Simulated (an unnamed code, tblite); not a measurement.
# RbSnI₃ with GFN1-xTB from a Python script

These are simulated results from tblite 0.8.0, not measurements. The cell was built from a prototype and was relaxed with r2SCAN in plane waves (unnamed code). It may be hypothetical. All runs are without spin polarisation.

Space group Pm-3m (No. 221), cubic; conventional cell a = 6.224 Å, 48.22 Å³ an atom. Rb is surrounded by 12 I at 4.40 Å; Sn is surrounded by 6 I at 3.11 Å; I is surrounded by 2 Sn at 3.11 Å and 4 Rb at 4.40 Å.

tblite solves periodic systems at the zone centre alone, so the script builds a cluster of 2×2×2 conventional cells (40 atoms), which folds in a coarse mesh of k points.

Input script:

```python
import json
from ase import Atoms
from ase.build import make_supercell
from ase.units import Bohr, GPa, Hartree
from tblite.interface import Calculator

atoms = Atoms(['Rb', 'Sn', 'I', 'I', 'I'],
              cell=[[6.22412575, 0.0, 0.0], [0.0, 6.22412575, 0.0], [0.0, 0.0, 6.22412575]],
              scaled_positions=[[0.0, 0.0, 0.0], [0.5, 0.5, 0.5], [0.5, 0.5, 0.0], [0.5, 0.0, 0.5], [0.0, 0.5, 0.5]],
              pbc=True)
cluster = make_supercell(atoms, [[2, 0, 0], [0, 2, 0], [0, 0, 2]])
calc = Calculator('GFN1-xTB', cluster.numbers, cluster.positions / Bohr, lattice=cluster.cell[:] / Bohr, periodic=cluster.pbc)
calc.set('temperature', 0.02 / Hartree)
calc.set('max-iter', 150)
res = calc.singlepoint()
levels = res.get('orbital-energies') * Hartree
nv = round(res.get('orbital-occupations').sum() / 2)
cells = len(cluster) // len(atoms)
out = {'energy_per_cell': res.get('energy') * Hartree / cells, 'homo': levels[nv - 1], 'lumo': levels[nv],
       'stress': (-res.get('virial') * Hartree / cluster.get_volume() / GPa).tolist(), 'charges': res.get('charges')[:len(atoms)].tolist(), 'electrons': 2 * nv / cells}
json.dump(out, open('results.json', 'w'))
for key, value in out.items():
    print(key, value)
```

Command: `python run.py`.

The log:

```
------------------------------------------------------------
  cycle        total energy    energy error   density error
------------------------------------------------------------
      1     -118.9848213195  -1.1878744E+02   4.3929018E-01
      2     -111.7351897114   7.2496316E+00   3.0258919E-01
      3      173.6541547010   2.8538934E+02   1.2483224E+00
      4     -117.8653945338  -2.9151955E+02   1.4621576E-01
      5     -119.4296101569  -1.5642156E+00   6.3443246E-02
      6     -119.7472541504  -3.1764399E-01   5.0122112E-02
      7     -120.1801161605  -4.3286201E-01   1.7768997E-02
      8     -120.2341849471  -5.4068787E-02   7.1109863E-03
      9     -120.2441034647  -9.9185176E-03   2.2066619E-04
     10     -120.2440092112   9.4253493E-05   7.1040831E-04
     11     -120.2441062705  -9.7059354E-05   8.2174457E-05
     12     -120.2441074635  -1.1930199E-06   4.0883744E-06
     13     -120.2441074614   2.1863542E-09   3.5885015E-06
------------------------------------------------------------

energy_per_cell -409.00110316082527
homo 6.559284017632878
lumo 7.457326590197481
stress [[-2.8597611228925213, -3.9914192800744057e-05, -3.991419282054133e-05], [-3.991419280076869e-05, -2.859761122892483, -3.991419276240921e-05], [-3.9914192820517275e-05, -3.9914192762380884e-05, -2.859761122892545]]
charges [0.4685799443093904, 0.2368381380236655, -0.23479005723426816, -0.23479005723428012, -0.23479005723424917]
electrons 26.0
```

The cycle table is in hartree for the whole cluster, and the lines after it are in eV (the energy for one cell). The printed stress is in GPa and positive in compression, and the pressure is its mean diagonal.

GFN1-xTB gives a gap of 0.90 eV. On the same cell, plane-wave PBE (unnamed code, 4×4×4 k points and the special points) gives a gap of 0.35 eV and r2SCAN a gap of 0.47 eV; on shared hosts these took about 6.9 and 16 core-seconds on the 5-atom cell. Spin-orbit coupling, left out in all these runs, can cut or reorder the gap by tenths of an eV, up to about 1 eV with Pb or Bi. xTB was fitted to molecules, so gaps, charges and pressures of solids can be far off, and the gap also depends on the size of the cluster.

The same script was run on cells scaled at fixed shape and fractional coordinates:

```json
{"volume (Å³/atom)": "42.44", "energy (meV/atom)": "-33.9", "pressure (GPa, positive in compression)": "0.68", "gap (eV)": "0.03"}
{"volume (Å³/atom)": "45.33", "energy (meV/atom)": "-35.8", "pressure (GPa, positive in compression)": "-0.99", "gap (eV)": "0.51"}
{"volume (Å³/atom)": "48.22", "energy (meV/atom)": "0.0", "pressure (GPa, positive in compression)": "-2.86", "gap (eV)": "0.90"}
{"volume (Å³/atom)": "51.12", "energy (meV/atom)": "64.5", "pressure (GPa, positive in compression)": "-4.20", "gap (eV)": "1.16"}
{"volume (Å³/atom)": "54.01", "energy (meV/atom)": "149.6", "pressure (GPa, positive in compression)": "-5.17", "gap (eV)": "1.33"}
```

A Birch-Murnaghan fit puts the minimum at 43.98 Å³/atom, 8.8 % below the given cell, with a bulk modulus of 36.4 GPa at fixed shape.

xTB was fitted mostly to molecules, and a small cluster samples few k points, so gaps, pressures and kinks along a curve can be far from a solid's.

Spin-orbit coupling is left out, which matters wherever the heavy atoms make up the band edges.
